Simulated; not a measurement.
# GePd: the effect of Hubbard term

GePd:

```xyz
2
Lattice="3.1717 0.0000 0.0000 0.0000 3.1717 0.0000 0.0000 0.0000 3.1717" Properties=species:S:1:pos:R:3 pbc="T T T"
Ge    0.0000    0.0000    0.0000
Pd    1.5858    1.5858    1.5858
```

The cell was built by a generator and needn't be a form met in nature.

Alike in all runs:

| Property | Result |
| --- | --- |
| Program | unnamed code |
| Task | projected density of states |
| Functional | r2SCAN |
| Potentials or basis | built-in PAW |
| Cutoff | 500 eV (not typed: the program's choice for these potentials) |
| k mesh | 8 × 8 × 8 |
| Occupations | fermi-dirac, width 0.05 eV |
| Spin | no spin polarisation |
| Hubbard projectors | ortho-atomic (the default) |
| Double counting | fll (the default) |

| Hubbard term | pressure (GPa) |
| --- | --- |
| none | -3.5 |
| Pd d U = 1 eV | -3.3 |
| Pd d U = 2 eV | -3.0 |
| Pd d U = 3 eV | -2.6 |
| Pd d U = 4 eV | -2.2 |
| Pd d U = 5 eV | ? |
| Pd d U = 6 eV | -1.1 |
| Pd d U = 8 eV | 0.3 |

Task: What does the run with Hubbard term Pd d U = 5 eV give?

Result: Pressure -1.7 GPa.

Worked out: A parabola through the other rows of the pressure, of slope 0.548 GPa per eV there, gives -1.7 GPa, against the run's -1.7.

Caveats: the PAW data sets come from PBE, with cores solved anew for the run's functional, which leaves a small shift of forces and pressure; the density of states is complete only up to the lowest level of the last band computed; U without spin polarisation on a metal has little footing (some runs); the U is typed as a test and isn't derived for this compound (some runs).

Timing: 8 timed runs behind this (inputs of 2 atoms) needed 3.4 to 5.3 s of wall time each (median 5 s), on 2 threads of Intel Xeon Platinum 8259CL (Skylake/Cascade Lake). Launch command: `dft run input.yaml --threads 2 --pin off --max-ram 5632MiB --backend cpu --events-out ev --progress --plain --runs-dir out`. The hosts were shared, and the program was a development build.
